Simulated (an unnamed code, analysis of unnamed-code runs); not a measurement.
# Interstitial N in bcc Mo, hop from an octahedral to the next octahedral site: migration barrier, PBE, part 2 of 3

Aim: the migration barrier of interstitial N in bcc Mo, hop from an octahedral to the next octahedral site, to be set beside the measurement. Set-up: PBE, 32-site cell, PBE lattice, 420 eV, k: 4x4x4 Gamma-centred, zero-point energy of the moving atom added. The model is a cell of 32 host atoms with 1 N put in. The barrier is the energy of the highest image of a climbing band over the relaxed site that the atom leaves.

unnamed code; PBE, 32-site cell, PBE lattice, 420 eV, k: 4x4x4 Gamma-centred, zero-point energy of the moving atom added.

So far: The starting structure; Relaxation, charge 0.

## (3) Nudged elastic band

A band of images joins the two ends; its highest image climbs to the saddle, whose energy over the site left is the barrier.

This step: plane-wave PAW DFT, PBE; nudged elastic band between two relaxed defect structures at fixed charge.

neb/input.yaml

```yaml
crystal:
  lattice:
    - [0.0, 6.32231142, 6.32231142]
    - [6.32231142, 0.0, 6.32231142]
    - [6.32231142, 6.32231142, 0.0]
  atoms:
    - { symbol: Mo, position: [-0.006604828, -0.006604828, 0.006604828] }
    - { symbol: Mo, position: [0.121677358, 0.121677358, 0.131945516] }
    - { symbol: Mo, position: [0.251431583, 0.251431583, 0.248568417] }
    - { symbol: Mo, position: [0.375, 0.375, 0.380939144] }
    - { symbol: Mo, position: [-0.001431583, -0.001431583, 0.501431583] }
    - { symbol: Mo, position: [0.121677358, 0.121677358, 0.624699768] }
    - { symbol: Mo, position: [0.221720726, 0.221720726, 0.778279274] }
    - { symbol: Mo, position: [0.375, 0.375, 0.869060856] }
    - { symbol: Mo, position: [-0.000893668, 0.499117668, 0.000893668] }
    - { symbol: Mo, position: [0.128343342, 0.621656658, 0.125] }
    - { symbol: Mo, position: [0.250882332, 0.750893668, 0.249106332] }
    - { symbol: Mo, position: [0.374699768, 0.881945516, 0.371677358] }
    - { symbol: Mo, position: [-0.000893668, 0.499117668, 0.500882332] }
    - { symbol: Mo, position: [0.130939144, 0.619060856, 0.625] }
    - { symbol: Mo, position: [0.250882332, 0.750893668, 0.749117668] }
    - { symbol: Mo, position: [0.375300232, 0.868054484, 0.878322642] }
    - { symbol: Mo, position: [0.499117668, -0.000893668, 0.000893668] }
    - { symbol: Mo, position: [0.621656658, 0.128343342, 0.125] }
    - { symbol: Mo, position: [0.750893668, 0.250882332, 0.249106332] }
    - { symbol: Mo, position: [0.881945516, 0.374699768, 0.371677358] }
    - { symbol: Mo, position: [0.499117668, -0.000893668, 0.500882332] }
    - { symbol: Mo, position: [0.619060856, 0.130939144, 0.625] }
    - { symbol: Mo, position: [0.750893668, 0.250882332, 0.749117668] }
    - { symbol: Mo, position: [0.868054484, 0.375300232, 0.878322642] }
    - { symbol: Mo, position: [0.498568417, 0.498568417, 0.001431583] }
    - { symbol: Mo, position: [0.628322642, 0.628322642, 0.118054484] }
    - { symbol: Mo, position: [0.756604828, 0.756604828, 0.243395172] }
    - { symbol: Mo, position: [0.875, 0.875, 0.378343342] }
    - { symbol: Mo, position: [0.528279274, 0.528279274, 0.471720726] }
    - { symbol: Mo, position: [0.628322642, 0.628322642, 0.625300232] }
[... 2 lines left out ...]
    - { symbol: "N", position: [0.375, 0.375, 0.625] }
basis:
  ecutwfc: 420
  xc_grid: 2
hamiltonian:
  xc: pbe
kpoints:
  mp_grid: { grid: [4, 4, 4] }
scf:
  occupations: { method: methfessel_paxton, width: 0.1 }
  max_iter: 120
output:
  forces: true
neb:
  images: 3
  f_tol: 0.04
  climbing: true
  initial_path: idpp
  max_iterations: 45
  order_check: false
  final_atoms:
[... 24 lines left out ...]
    - { symbol: Mo, position: [0.503297235, 0.499495674, -0.006430887] }
    - { symbol: Mo, position: [0.625868233, 0.623313107, 0.124620978] }
    - { symbol: Mo, position: [0.749974602, 0.745852115, 0.253857938] }
    - { symbol: Mo, position: [0.87408097, 0.875089075, 0.376396947] }
    - { symbol: Mo, position: [0.49403553, 0.499195444, 0.50051461] }
    - { symbol: Mo, position: [0.626406187, 0.622763858, 0.624083024] }
    - { symbol: Mo, position: [0.743029105, 0.752518077, 0.753837243] }
    - { symbol: Mo, position: [0.868369788, 0.880800257, 0.882119423] }
    - { symbol: "N", position: [0.249974602, 0.499195444, 0.50051461] }
```

The run is started by

```console
> dft run input.yaml --threads 4 --pin off --max-ram 14131MiB --backend cpu --events-out ev --progress --plain --runs-dir out
```

Numbers of over 12 decimals in the logs are rounded to 6 here.

What it wrote:

```text
[...]
Warning: neb: disabling space-group detection — the band's intermediate images generally break the endpoint symmetry, so no spatial operation reduces the k-mesh or symmetrises the density, except that a semilocal band can use its path's symmetry ahead of [...]
[...]
NEB image 0
Crystal: 33 atoms, lattice volume = 505.426 Å³
Basis set: ecut = 420 eV, 9841 PW (Γ), exchange–correlation on 120×120×120 points (8 copies of the dense FFT grid, shifted against one another)
Bands: 272, of which v1, the nominal top of the filled ones, is band 227 counted from 1 (226 counted from 0)
Symmetry: 1 space group operations
k-points: 36 of 64 (time reversal used)
[...]
SCF iter   1: F=—  HF=-158975.982058 eV  |F-HF|=—  |Δ(HF+E_count)|=         —  Δρ=6.33e-3  dr2=6.54e-1  ethr=1.77e-3  ⟨swp⟩=4.2  Hψ=32033  notcnv=0
[...]
SCF iter   7: F=-158975.937096 eV  HF=-158975.937096 eV  |F-HF|=6.49e-9  |Δ(HF+E_count)|=   3.84e-8  S|Δr|=    0.00e0  Δρ=1.91e-6  dr2=1.74e-8  ethr=2.21e-11  ⟨swp⟩=4.0  Hψ=29845  notcnv=0
SCF 1 converged in 7 iterations: F = -158975.937096 eV  dr2 = 1.74e-8
[...]
NSCF: frozen V_eff on 36 k-points
NEB image 4
SCF iter   1: F=—  HF=-158975.982097 eV  |F-HF|=—  |Δ(HF+E_count)|=         —  Δρ=6.33e-3  dr2=6.54e-1  ethr=1.77e-3  ⟨swp⟩=4.2  Hψ=31989  notcnv=0
[...]
SCF iter   7: F=-158975.937096 eV  HF=-158975.937096 eV  |F-HF|=6.49e-9  |Δ(HF+E_count)|=   3.88e-8  S|Δr|=    0.00e0  Δρ=1.92e-6  dr2=1.76e-8  ethr=2.21e-11  ⟨swp⟩=4.0  Hψ=29843  notcnv=0
SCF 2 converged in 7 iterations: F = -158975.937096 eV  dr2 = 1.76e-8
[...]
NEB end point (image 0): max|allowed force component| = 2.868e-3 eV/Å (the criterion of neb.relax_end_points is 1.000e-2)
NEB end point (image 4): max|allowed force component| = 2.865e-3 eV/Å (the criterion of neb.relax_end_points is 1.000e-2)
NEB image 1
SCF iter   1: F=—  HF=-158975.175336 eV  |F-HF|=—  |Δ(HF+E_count)|=         —  Δρ=6.69e-3  dr2=6.44e-1  ethr=1.77e-3  ⟨swp⟩=4.3  Hψ=31434  notcnv=0
[...]
SCF iter   7: F=-158975.125045 eV  HF=-158975.125045 eV  |F-HF|=9.78e-9  |Δ(HF+E_count)|=   3.27e-8  S|Δr|=    0.00e0  Δρ=1.76e-6  dr2=1.67e-8  ethr=2.21e-11  ⟨swp⟩=4.0  Hψ=29856  notcnv=0
SCF 3 converged in 7 iterations: F = -158975.125045 eV  dr2 = 1.67e-8
NEB image 2
SCF iter   1: F=—  HF=-158974.740456 eV  |F-HF|=—  |Δ(HF+E_count)|=         —  Δρ=7.63e-3  dr2=8.30e-1  ethr=1.77e-3  ⟨swp⟩=4.2  Hψ=31236  notcnv=0
[...]
SCF iter   7: F=-158974.672526 eV  HF=-158974.672526 eV  |F-HF|=8.35e-9  |Δ(HF+E_count)|=   2.79e-8  S|Δr|=    0.00e0  Δρ=1.78e-6  dr2=1.69e-8  ethr=2.21e-11  ⟨swp⟩=4.0  Hψ=29875  notcnv=0
SCF 4 converged in 7 iterations: F = -158974.672526 eV  dr2 = 1.69e-8
NEB image 3
SCF iter   1: F=—  HF=-158975.414414 eV  |F-HF|=—  |Δ(HF+E_count)|=         —  Δρ=6.77e-3  dr2=6.72e-1  ethr=1.77e-3  ⟨swp⟩=4.2  Hψ=31354  notcnv=0
[...]
SCF iter   7: F=-158975.361753 eV  HF=-158975.361753 eV  |F-HF|=8.38e-9  |Δ(HF+E_count)|=   3.21e-8  S|Δr|=    0.00e0  Δρ=1.78e-6  dr2=1.63e-8  ethr=2.21e-11  ⟨swp⟩=4.0  Hψ=29883  notcnv=0
SCF 5 converged in 7 iterations: F = -158975.361753 eV  dr2 = 1.63e-8
NEB iter   1: max|band force component| = 4.651e0 eV/Å  barrier→ = 1.2646 eV  barrier← = 1.2646 eV  Δτ_max = 0.1120 Å  (35 SCF iters)
NEB image 1
[...]
SCF iter   7: F=-158975.338850 eV  HF=-158975.338850 eV  |F-HF|=4.48e-9  |Δ(HF+E_count)|=   4.75e-8  S|Δr|=    0.00e0  Δρ=1.54e-6  dr2=1.09e-8  ethr=2.21e-11  ⟨swp⟩=4.0  Hψ=29904  notcnv=0
SCF 6 converged in 7 iterations: F = -158975.338850 eV  dr2 = 1.09e-8
NEB image 2
[...]
SCF iter   7: F=-158974.860016 eV  HF=-158974.860016 eV  |F-HF|=7.16e-9  |Δ(HF+E_count)|=   5.96e-8  S|Δr|=    0.00e0  Δρ=1.87e-6  dr2=1.65e-8  ethr=2.21e-11  ⟨swp⟩=4.0  Hψ=29922  notcnv=0
SCF 7 converged in 7 iterations: F = -158974.860016 eV  dr2 = 1.65e-8
NEB image 3
[...]
SCF iter   7: F=-158975.401403 eV  HF=-158975.401403 eV  |F-HF|=6.64e-9  |Δ(HF+E_count)|=   6.78e-8  S|Δr|=    0.00e0  Δρ=1.70e-6  dr2=1.49e-8  ethr=2.21e-11  ⟨swp⟩=4.0  Hψ=29886  notcnv=0
SCF 8 converged in 7 iterations: F = -158975.401403 eV  dr2 = 1.49e-8
NEB iter   2: max|band force component| = 1.784e0 eV/Å  barrier→ = 1.0771 eV  barrier← = 1.0771 eV  Δτ_max = 0.0506 Å  (21 SCF iters)
NEB image 1
[...]
SCF iter   7: F=-158975.510383 eV  HF=-158975.510383 eV  |F-HF|=5.12e-9  |Δ(HF+E_count)|=   3.61e-8  S|Δr|=    0.00e0  Δρ=1.32e-6  dr2=9.81e-9  ethr=2.21e-11  ⟨swp⟩=4.0  Hψ=29827  notcnv=0
SCF 9 converged in 7 iterations: F = -158975.510383 eV  dr2 = 9.81e-9
NEB image 2
[...]
SCF iter   7: F=-158975.092701 eV  HF=-158975.092701 eV  |F-HF|=5.59e-9  |Δ(HF+E_count)|=   4.74e-8  S|Δr|=    0.00e0  Δρ=1.53e-6  dr2=1.23e-8  ethr=2.21e-11  ⟨swp⟩=4.0  Hψ=29853  notcnv=0
SCF 10 converged in 7 iterations: F = -158975.092701 eV  dr2 = 1.23e-8
NEB image 3
[...]
SCF iter   7: F=-158975.530746 eV  HF=-158975.530746 eV  |F-HF|=4.63e-9  |Δ(HF+E_count)|=   2.65e-8  S|Δr|=    0.00e0  Δρ=1.18e-6  dr2=8.10e-9  ethr=2.21e-11  ⟨swp⟩=4.0  Hψ=27107  notcnv=0
SCF 11 converged in 7 iterations: F = -158975.530746 eV  dr2 = 8.10e-9
NEB iter   3: max|band force component| = 8.006e-1 eV/Å  barrier→ = 0.8444 eV  barrier← = 0.8444 eV  Δτ_max = 0.0368 Å  (21 SCF iters)
[...]
NEB iter   4: max|band force component| = 3.380e-1 eV/Å  barrier→ = 0.7966 eV  barrier← = 0.7966 eV  CI = image 2  Δτ_max = 0.0449 Å  (18 SCF iters)
[...]
NEB iter   5: max|band force component| = 1.308e-1 eV/Å  barrier→ = 0.7863 eV  barrier← = 0.7863 eV  CI = image 2  Δτ_max = 0.0350 Å  (18 SCF iters)
[...]
NEB iter   6: max|band force component| = 5.790e-2 eV/Å  barrier→ = 0.7844 eV  barrier← = 0.7844 eV  CI = image 2  Δτ_max = 0.0032 Å  (18 SCF iters)
NEB image 1
[...]
SCF iter   5: F=-158975.543201 eV  HF=-158975.543201 eV  |F-HF|=1.54e-8  |Δ(HF+E_count)|=   3.48e-8  S|Δr|=    0.00e0  Δρ=1.61e-6  dr2=2.10e-8  ethr=2.21e-11  ⟨swp⟩=4.0  Hψ=28242  notcnv=0
SCF 21 converged in 5 iterations: F = -158975.543201 eV  dr2 = 2.10e-8
NEB image 2
[...]
SCF iter   5: F=-158975.152973 eV  HF=-158975.152973 eV  |F-HF|=1.32e-8  |Δ(HF+E_count)|=   4.39e-8  S|Δr|=    0.00e0  Δρ=1.53e-6  dr2=1.86e-8  ethr=2.21e-11  ⟨swp⟩=4.0  Hψ=29832  notcnv=0
SCF 22 converged in 5 iterations: F = -158975.152973 eV  dr2 = 1.86e-8
NEB image 3
[...]
SCF iter   5: F=-158975.543906 eV  HF=-158975.543906 eV  |F-HF|=1.23e-8  |Δ(HF+E_count)|=   1.36e-8  S|Δr|=    0.00e0  Δρ=1.42e-6  dr2=1.67e-8  ethr=2.21e-11  ⟨swp⟩=4.0  Hψ=26925  notcnv=0
SCF 23 converged in 5 iterations: F = -158975.543906 eV  dr2 = 1.67e-8
NEB image 1
[...]
NEB image 3
[...]
NEB image 2
[...]
NEB iter   7: max|band force component| = 1.942e-2 eV/Å  barrier→ = 0.7841 eV  barrier← = 0.7841 eV  CI = image 2  Δτ_max = 0.0000 Å  (15 SCF iters)
SCF converged after 5 iterations
[...]
Free energy (F): -158975.152973 eV
[...]
Internal energy: -158975.153573 eV  (E = F + TS)
E sigma→0 (E₀):  -158975.153123 eV
Entropy (-TS):   0.000600 eV (0.018 meV/atom)
Fermi energy:    21.047655 eV
Step filling:    the computed levels leave a gap of 0.0002 eV = 0.0 smearing widths at the electron count; against every level under it full and every level over it empty, smearing changes F+E_penalty+E_count by -0.828 meV and its σ→0 estimate by -0.978 meV
[...]
--- Forces (eV/Å), atoms counted from 1 ---
  atom   1  Mo    -0.00178264     0.00141514     0.01106178
  atom   2  Mo     0.00333255     0.00203820    -0.00818819
  [... 1 atom left out ...]
  atom   4  Mo    -0.00723220    -0.00071556    -0.00117398
  [... 2 atoms left out ...]
  atom   7  Mo    -0.00084073    -0.00304101     0.00664096
  atom   8  Mo     0.00572435     0.00461346    -0.00419645
  atom   9  Mo    -0.00046237     0.00093391     0.00359747
  [... 4 atoms left out ...]
  atom  14  Mo     0.01160876    -0.00236753    -0.00102717
  [... 2 atoms left out ...]
  atom  17  Mo    -0.00139272    -0.00020099     0.00489752
  [... 1 atom left out ...]
  atom  19  Mo    -0.00335870    -0.00317092     0.00768825
  [... 2 atoms left out ...]
  atom  22  Mo    -0.00262830     0.00439640    -0.00416434
  [... 6 atoms left out ...]
  atom  29  Mo    -0.00071005     0.00327872     0.01330427
  [... 3 atoms left out ...]
  atom  33  N     -0.00396885     0.00102694    -0.01689727
  max |Σ_I F_I| component: 6.46e-6 eV/Å
--- Band table (eV; the first three rows and the last of 36) ---
[...]
[... further k-points left out ...]
this run last wrote the band of iteration 7 to <dir>
--- NEB band (5 images, 7 band iterations, 146 SCF iterations) ---
  forward barrier  = 0.784123 eV
  backward barrier = 0.784123 eV
  lagrangian_above_aufbau_ev (what the smearing adds, to first order; not taken off the barriers): saddle image -0.000828 eV, end points -0.000964 and -0.000964 eV
  climbing image's point = of an order that was not read
  energies are F+E_penalty+E_count in eV, relative to image 0
  image     s (Å)  Δ vs image 0  max|band force component| (eV/Å)
      0    0.0000      0.000000                                 —
      1    0.4608      0.393895                          1.505e-2
  *   2    0.9215      0.784123                          1.690e-2
      3    1.3816      0.393190                          1.942e-2
      4    1.8417     -0.000000                                 —
  climbing-image geometry (image 2):
  cell:  # Å, volume = 505.4261 Å³
    - [0.0, 6.32231142, 6.32231142]
    - [6.32231142, 0.0, 6.32231142]
    - [6.32231142, 6.32231142, 0.0]
  atoms:
    - { symbol: Mo, position: [-0.002459, -0.002977, 0.002864] }
    - { symbol: Mo, position: [0.122926, 0.120238, 0.130891] }
    - { symbol: Mo, position: [0.250762, 0.247441, 0.245878] }
    - { symbol: Mo, position: [0.386752, 0.362874, 0.357381] }
    - { symbol: Mo, position: [-0.004441, 0.005272, 0.501147] }
    - { symbol: Mo, position: [0.125259, 0.123488, 0.624099] }
    - { symbol: Mo, position: [0.238220, 0.231756, 0.768119] }
    - { symbol: Mo, position: [0.376253, 0.373430, 0.877733] }
    - { symbol: Mo, position: [-0.001231, 0.498456, 0.002341] }
    - { symbol: Mo, position: [0.126339, 0.623336, 0.125386] }
    - { symbol: Mo, position: [0.248707, 0.752081, 0.247804] }
    - { symbol: Mo, position: [0.373935, 0.876649, 0.375410] }
    - { symbol: Mo, position: [-0.002681, 0.500716, 0.499169] }
    - { symbol: Mo, position: [0.107156, 0.642465, 0.636973] }
    - { symbol: Mo, position: [0.251060, 0.750634, 0.750143] }
    - { symbol: Mo, position: [0.374223, 0.868933, 0.879610] }
    - { symbol: Mo, position: [0.498604, -0.000269, 0.000151] }
    - { symbol: Mo, position: [0.627466, 0.122232, 0.122633] }
    - { symbol: Mo, position: [0.751963, 0.249733, 0.249240] }
    - { symbol: Mo, position: [0.880784, 0.375455, 0.373059] }
    - { symbol: Mo, position: [0.499691, -0.002466, 0.501424] }
    - { symbol: Mo, position: [0.627609, 0.122074, 0.626383] }
    - { symbol: Mo, position: [0.749688, 0.250816, 0.749062] }
    - { symbol: Mo, position: [0.873018, 0.375735, 0.876316] }
    - { symbol: Mo, position: [0.502090, 0.498739, -0.005389] }
    - { symbol: Mo, position: [0.626195, 0.624401, 0.123176] }
    - { symbol: Mo, position: [0.752493, 0.752040, 0.247852] }
    - { symbol: Mo, position: [0.875253, 0.874420, 0.376479] }
    - { symbol: Mo, position: [0.517825, 0.511305, 0.488565] }
    - { symbol: Mo, position: [0.629448, 0.626780, 0.624375] }
    - { symbol: Mo, position: [0.744195, 0.754003, 0.752449] }
    - { symbol: Mo, position: [0.872494, 0.877210, 0.877615] }
    - { symbol: N, position: [0.312487, 0.437225, 0.562655] }
```

The job ended after 69 min (4 threads of Arm Neoverse V1, shared host; peak memory 11 GiB).

Images along the path:

```tsv
image	path (Å)	energy (eV)	N33: x, y, z (Å)
0	0.000	0.0000	6.322, 6.322, 4.742
1	0.461	0.3939	6.320, 5.917, 4.742
2	0.922	0.7841	6.322, 5.533, 4.740
3	1.382	0.3932	6.321, 5.150, 4.739
4	1.842	0.0000	6.320, 4.745, 4.736
```

This step gave:

- free energy: -158975.1530 eV
- smearing term TS: -6.00e-4 eV
- barrier forward: 0.7841 eV
- barrier backward: 0.7841 eV

(Continued in part 3 of 3.)

[Logs are printed without paths, hosts, clocks, repeated set-up lines and the standing remarks that a program may print on its own settings, such as how far it seeks lower states.]

[Hosts, paths, dates, database ids (printed as entryN), source tags and the programs' standing remarks are cut or masked in the printed files.]

[For some hosts the program warned that the k-mesh of the response run may be too coarse for force constants and the static dielectric constant; such warnings are not shown here.]
